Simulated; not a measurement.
# Cu4Sn3: a bulk modulus from differences

The structure comes from a proposed guess, relaxed at this level; another structure or a mixture of phases may lie lower.

Computed with DFT PBE, scalar-relativistic, plane waves, PAW. Cutoff 420 eV, Γ-centred 6×6×6 mesh (14-atom cell), Gaussian smearing of 0.10 eV, no spin polarisation.

```xyz
14
Lattice="6.4320 -3.7015 0.0000 6.4320 3.7015 0.0000 0.0000 0.0000 5.3064" Properties=species:S:1:pos:R:3 pbc="T T T"
Cu    0.0000    0.0000    0.0000
Cu    0.0000    0.0000    2.6532
Cu    4.4655    0.0000    2.6532
Cu    4.4655    0.0000    0.0000
Cu    6.4320   -1.3662    3.9798
Cu    6.4320    1.3662    1.3266
Cu    8.3984    0.0000    0.0000
Cu    8.3984    0.0000    2.6532
Sn    2.3672    1.1016    3.9798
Sn   10.4967    1.1016    3.9798
Sn    6.4320    1.4010    3.9798
Sn   10.4967   -1.1016    1.3266
Sn    2.3672   -1.1016    1.3266
Sn    6.4320   -1.4010    1.3266
```

The cell was set to several volumes, with shape and atoms relaxed at each where symmetry leaves them free. Pressure is positive in compression, and energies count from the lowest row. No row has a gap on its mesh.

| row | V (Å³/atom) | P (GPa) | ΔE (meV/atom) |
| --- | --- | --- | --- |
| 1 | 15.882 | 14.72 | 87.6 |
| 2 | 16.424 | ? | ? |
| 3 | 16.965 | 6.03 | 19.2 |
| 4 | 17.507 | 2.76 | 4.6 |
| 5 | 18.048 | 0.02 | 0.0 |
| 6 | 18.589 | -2.25 | 3.9 |
| 7 | 19.131 | -4.13 | 14.8 |
| 8 | 19.853 | -6.15 | 38.1 |

Question: Find B = −V·ΔP/ΔV from rows 4 and 6 and from rows 1 and 3, and from the two its slope B′ and its value B0 at zero pressure.

Answer: Rows 4 and 6 give −(17.507 + 18.589)/2 × (-2.25 − (2.76))/(18.589 − 17.507) = 83.6 GPa at a mean pressure of 0.25 GPa. Rows 1 and 3 give −(15.882 + 16.965)/2 × (6.03 − (14.72))/(16.965 − 15.882) = 131.8 GPa at a mean pressure of 10.38 GPa. So B′ = (131.8 − 83.6)/(10.38 − (0.25)) = 4.76 and B0 = 83.6 − 4.76 × (0.25) = 82.4 GPa. A third-order Birch–Murnaghan fit to all the energies gives B0 = 82.7 GPa and B′ = 5.1.

Question: Estimate the pressure and energy of row 2.

Answer: From row 5, V0 = 18.048 × (1 + (0.02)/82.4) = 18.052 Å³/atom. Murnaghan's form P = (B0/B′)·[(V0/V)^B′ − 1] gives (82.4/4.76) × [(18.052/16.424)^4.76 − 1] = 9.83 GPa; the computed pressure is 9.97 GPa, so the estimate is off by -0.14 GPa. The work of compression from row 3, with the mean of the two pressures, gives ΔE = 19.2 + (9.83 + 6.03)/2 × (16.965 − 16.424)/160.2 × 1000 = 46.0 meV/atom (1 eV/Å³ = 160.2 GPa); the computed value is 46.1 meV/atom.

All volumes keep the k mesh of the relaxed cell. A later test with randomly moved atoms came back to the same energy, though modes that don't fit the test's cell weren't probed.

Wall-clock times with 14 atoms in the input, where recorded: PBE cell relaxation (2 runs), 61 s to 6.7 min each; PBE fixed-volume relaxation (7 runs), 4.1 to 5 min each. They ran on one thread of Intel Xeon 6975P-C (Granite Rapids). Launch command: `dft run input.yaml --threads 1 --pin off --max-ram 2560MiB --backend cpu --events-out ev --progress --plain --runs-dir out`. The times give a sense of scale, and aren't a controlled comparison. The hosts were shared with other jobs. The program was a development build.
